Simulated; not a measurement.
Cr, fcc: geometry optimisation

Method: DFT, PBE, plane waves (420 eV) with PAW, scalar-relativistic.

k-point mesh 15×15×15, Fermi-Dirac smearing 0.05 eV, starting moments 1.50 μB. Cell and atoms relax.

Starting structure:

```
Cr
1.0
     0.00000    1.81674    1.81674
     1.81674    0.00000    1.81674
     1.81674    1.81674    0.00000
Cr
1
Cartesian
  0.0000 0.0000 0.0000
```

Task: The pressure at the start is -2.1 GPa. By how much does the volume change?

Result: From 11.99 to 11.88 Å³ per atom, -0.9 %. The final cell has a = 3.622 Å.

Task: How much energy does the relaxation gain?

Result: 0.7 meV per atom.

Task: Which magnetic state does it end in?

Result: non-magnetic.

Time and hardware: the PBE relaxation behind this needed 22 s on one thread of Intel Xeon Platinum 8259CL (Skylake/Cascade Lake). The host was shared, and the program was a development build.
